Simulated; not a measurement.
The calculation used DFT PBE, scalar-relativistic, plane waves, PAW. Settings: cutoff 420 eV, Γ-centred meshes spaced at most about 0.3 Å⁻¹, and about 0.25 Å⁻¹ or finer for metals (2π included), Gaussian smearing. No spin polarisation.

These are static total energies at zero pressure.

Two forms of Hf₂TiN₃ were relaxed alike.

A.

```
CELL_PARAMETERS angstrom
5.36247 0.00000 0.00000
-2.68124 4.64404 0.00000
0.00000 0.00000 5.35275
ATOMIC_POSITIONS crystal
Hf 0.00000 0.00000 0.50000
Hf 0.33512 0.33512 0.00000
Hf 0.00000 0.66488 0.00000
Hf 0.66488 0.00000 0.00000
Ti 0.66667 0.33333 0.50000
Ti 0.33333 0.66667 0.50000
N 0.33778 0.00000 0.74420
N 0.00000 0.33778 0.74420
N 0.66222 0.66222 0.74420
N 0.33778 0.00000 0.25581
N 0.00000 0.33778 0.25581
N 0.66222 0.66222 0.25581
```

B.

```
CELL_PARAMETERS angstrom
3.16399 0.00000 0.00000
-1.58199 2.74009 0.00000
0.00000 0.00000 7.67369
ATOMIC_POSITIONS crystal
Hf 0.33333 0.66667 0.67576
Hf 0.66667 0.33333 0.32424
Ti 0.00000 0.00000 0.00000
N 0.66667 0.33333 0.84226
N 0.00000 0.00000 0.50000
N 0.33333 0.66667 0.15774
```

Question: Which is lower in energy, and by how much?

Answer: B is lower, by 61 meV/atom. A has space group P-62m (No. 189), 11.1 Å³/atom and no gap on its mesh; B has Hf and Ti ordered on rock salt sites, space group P-3m1 (No. 164), 11.1 Å³/atom and no gap. In A, around Hf on a site of symmetry -62m lie 6 N at 2.23 Å and 6 Ti at 3.10 Å; Ti has 6 N at 2.20 Å, 3 Ti at 3.10 Å and 9 Hf at 3.10–3.22 Å; N is surrounded by 2 Ti at 2.20 Å and 4 Hf at 2.23–2.26 Å; 1 more site not described. In B, Hf has 6 N at 2.23–2.27 Å, 3 Ti at 3.09 Å and 9 Hf at 3.16–3.26 Å; Ti has 6 N at 2.19 Å and 6 Hf at 3.09 Å; N on a site of symmetry 3m is surrounded by 3 Ti at 2.19 Å and 3 Hf at 2.23 Å; 1 more site not described. Both come from invented guesses. Shaken at random and relaxed again, B came back. The lowest form computed isn't among them: it has Hf and Ti ordered on rock salt sites, space group I4/mmm (No. 139), 11.2 Å³/atom and lies 7 meV/atom below the best shown. Checks on B: no imaginary mode on a 3×3×1 q mesh.

Spin–orbit coupling, which can matter for Hf, is left out. A magnetic state wasn't ruled out in cells without spin, among them P-3m1. Cells without such a test can be saddle points. Some structure types and database cells were kept out of the candidates from the start, so a known form may be missing.
